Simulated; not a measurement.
# Two self-consistent states of CrN, rocksalt type

An SCF can end in more than one state. Here CrN, rocksalt type, a borrowed structure type, volume estimated, is run from each state found earlier: which lies lowest, and what else changes?

All numbers below are computed with an electronic-structure code (DFT, PBE, plane waves, PAW).

## Step 1: The structure

Symmetry: Fm-3m, No. 225, cubic system. The conventional cell has a = 4.180 Å, b = 4.180 Å, c = 4.180 Å, α = 90.00°, β = 90.00°, γ = 90.00°. Cr (site symmetry m-3m) is surrounded by 6 N at 2.09 Å. Around N (site symmetry m-3m) lie 6 Cr at 2.09 Å.

Coordinates:

```
CELL_PARAMETERS angstrom
4.18026 2.09013 2.09013
2.09013 4.18026 2.09013
2.09013 2.09013 4.18026
ATOMIC_POSITIONS crystal
Cr 0.00000 0.00000 0.00000
Cr 0.50000 0.50000 0.50000
N 0.25000 0.25000 0.25000
N 0.75000 0.75000 0.75000
```

The states: A, Cr1 up, Cr2 up (collinear spin); B, Cr1 up, Cr2 down (collinear spin). Each run reads its own saved solution as saved_state.

## Step 2: State A: the run

Contents of input.yaml:

```yaml
crystal:
  lattice:
    - [4.18026257, 2.09013128, 2.09013128]
    - [2.09013128, 4.18026257, 2.09013128]
    - [2.09013128, 2.09013128, 4.18026257]
  atoms:
    - { symbol: Cr, position: [0.0, 0.0, 0.0], spin: 3.0 }
    - { symbol: Cr, position: [0.5, 0.5, 0.5], spin: 3.0 }
    - { symbol: "N", position: [0.25, 0.25, 0.25] }
    - { symbol: "N", position: [0.75, 0.75, 0.75] }
kpoints:
  mp_grid: { grid: [7, 7, 7], shift: [0.0, 0.0, 0.0] }
magnetization:
  spin_polarized: true
scf:
  occupations: { method: fermi_dirac, width: 0.0461 }
  lower_state_search: "off"
  max_iter: 200
hamiltonian:
  pseudopotentials: { kind: paw }
  xc: pbe
basis:
  ecutwfc: 420
  fft_grid_basis: typed
output:
  forces: true
  stress: true
  eigenvalues: true
  bader: true
  populations: true
  elf: true
  write_potential: true
  volumetric_format: npy
  dos:
    e_range: [-12, 8]
    de: 0.05
    projected: { site_lists: { Cr: [Cr], "N": ["N"] } }
checkpoint:
  read: saved_state
```

## Step 4: State B: the run

Changes to input.yaml since step 2:

```diff
@@ -7,3 +7,3 @@
     - { symbol: Cr, position: [0.0, 0.0, 0.0], spin: 3.0 }
-    - { symbol: Cr, position: [0.5, 0.5, 0.5], spin: 3.0 }
+    - { symbol: Cr, position: [0.5, 0.5, 0.5], spin: -3.0 }
     - { symbol: "N", position: [0.25, 0.25, 0.25] }
@@ -12,2 +12,10 @@
   mp_grid: { grid: [7, 7, 7], shift: [0.0, 0.0, 0.0] }
+  band_path:
+    path:
+      - [1.125, 1.125, 0.75]
+      - [0.0, 0.0, 0.0]
+      - [1.0, 1.0, 1.0]
+      - [1.0, 1.25, 0.75]
+      - [0.5, 1.0, 0.5]
+    npoints: 13
 magnetization:
```

(Steps that only read results are left out.)

**Question.** What will these runs give? Wanted: for each run, free energy; largest site moment; size of the net moment; gap; pressure; largest force.

**Answer**, as computed:

| state | free energy (meV/atom) | largest site moment (μB) | size of the net moment (μB/cell) | gap (eV) | pressure (GPa) | largest force (eV/Å) | SCF cycles |
| --- | --- | --- | --- | --- | --- | --- | --- |
| A | 87.2 | 2.21 | 5.12 | metal | -4.9 | 0.00 | 17 |
| B | 0.0 | 2.22 | 0.00 | metal | -5.5 | 0.00 | 9 |

State B lies lowest, 87.2 meV per atom under state A. At the same volume their pressures differ by 0.6 GPa. Every run converged, so convergence alone does not show that a state is the lowest.

Caveats: the k mesh is coarse for a cell without a gap.

Time and hardware: of two timed runs behind this (inputs of 4 atoms), the shorter took 23 s of wall time and the longer 24 s, on one thread (processor not recorded). The program was a development build.
